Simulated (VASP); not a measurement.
Crystal: GePd.

```xyz
8
Lattice="0.0000 4.1861 4.1861 4.1861 0.0000 4.1861 4.1861 4.1861 0.0000" Properties=species:S:1:pos:R:3 pbc="T T T"
Ge    1.0465    1.0465    1.0465
Ge    3.1396    3.1396    1.0465
Ge    3.1396    1.0465    3.1396
Ge    1.0465    3.1396    3.1396
Pd    5.2327    5.2327    5.2327
Pd    3.1396    3.1396    5.2327
Pd    3.1396    5.2327    3.1396
Pd    5.2327    3.1396    3.1396
```

The cell was built by a generator and needn't be a form met in nature.

| Item | Value |
| --- | --- |
| Program | VASP 6.6.1 |
| Task | relaxation of cell and atoms |
| Functional | PBE |
| Potentials or basis | VASP PAW PBE potentials, release 64 (Ge_d, Pd) |
| Cutoff | 520 eV |
| k mesh | 4 × 4 × 4 |
| Occupations | gaussian, width 0.15 eV |
| Spin | no spin polarisation |

At the start: pressure -9.2 GPa; volume 18.34 Å³/atom.

**Question.** How do energy, volume and symmetry change on relaxing?

**Answer.** Over 3 steps the energy falls by 67.4 meV/atom and the volume is 16.35 Å³/atom (-10.8 %); space group Fd-3m (No. 227, to 0.05 Å).

Step by step:
```
step  energy change (eV)  largest force (eV/Å)  pressure (GPa)  volume (Å³)
   1              0.0000                0.0000           -9.16       146.71
   2             -0.4466                0.0000            5.73       125.55
   3             -0.5393                0.0000           -0.17       130.84
```

Final structure:
```cif
data_structure
_symmetry_space_group_name_H-M 'P 1'
_symmetry_Int_Tables_number 1
_cell_length_a 5.6983
_cell_length_b 5.6983
_cell_length_c 5.6983
_cell_angle_alpha 60.000
_cell_angle_beta 60.000
_cell_angle_gamma 60.000
_cell_volume 130.84
loop_
_atom_site_label
_atom_site_type_symbol
_atom_site_fract_x
_atom_site_fract_y
_atom_site_fract_z
_atom_site_occupancy
Ge1 Ge 0.12500 0.12500 0.12500 1
Ge2 Ge 0.12500 0.12500 0.62500 1
Ge3 Ge 0.12500 0.62500 0.12500 1
Ge4 Ge 0.62500 0.12500 0.12500 1
Pd1 Pd 0.62500 0.62500 0.62500 1
Pd2 Pd 0.62500 0.62500 0.12500 1
Pd3 Pd 0.62500 0.12500 0.62500 1
Pd4 Pd 0.12500 0.62500 0.62500 1
```

The PBE cell relaxation behind this (8 atoms in its input) needed 61 s (wall time) on one MPI rank of Intel Xeon 6975P-C (Granite Rapids). Launch command: `mpirun -np 1 vasp_std > vasp.out`. The host was shared, so the time is rough.
